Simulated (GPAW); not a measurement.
The system is NiO.

```
Ni O
1.0
     2.50462    0.00000    0.00000
     0.00000    2.50462    0.00000
     0.00000    0.00000    2.50462
Ni O
1 1
Direct
  0.00000 0.00000 0.00000
  0.50000 0.50000 0.50000
```

Measurements of this composition are mostly on another form, of space group No. 225.

Base run:

| Quantity | Value |
| --- | --- |
| Program | GPAW 26.7.0 |
| Functional | r2SCAN |
| Potentials or basis | GPAW PAW data sets (gpaw-data 1.2.1) |
| Cutoff | 800 eV |
| Basis | pw |
| k mesh | 11 × 11 × 11 |
| Occupations | fermi-dirac, width 0.05 eV |
| Spin | collinear spin, ferromagnetic start |
| Starting moments | [1.0, 0.0] μB |
| Hubbard terms | Ni d U = 2 eV |

Its results: band gap on the k mesh none (metal or under the smearing width); pressure 33.2 GPa; net moment 2.00 μB per cell; site moments Ni +1.56; O +0.35 μB.

Task: The run is repeated on the same cell with these changes: hubbard terms from Ni d U = 2 eV to Ni d U = 3 eV. What comes out?

Result: Band gap on the k mesh none (metal or under the smearing width); pressure 32.6 GPa; net moment 2.00 μB per cell; site moments Ni +1.57; O +0.34 μB.

Caveats: the stock nickel data set gives pressures a few GPa off other programs; the pressure on the cell as given is tens of GPa; the PAW data sets were made with another functional, which shifts forces and pressure a little; a cell with one magnetic atom can't hold antiferromagnetic order, which such compounds often take.

Time and hardware: two timed runs behind this (r2SCAN+U single point; inputs of 2 atoms) took 3.3 min of wall time each, on one thread of Arm Neoverse V1. The hosts were shared, so the times are rough.
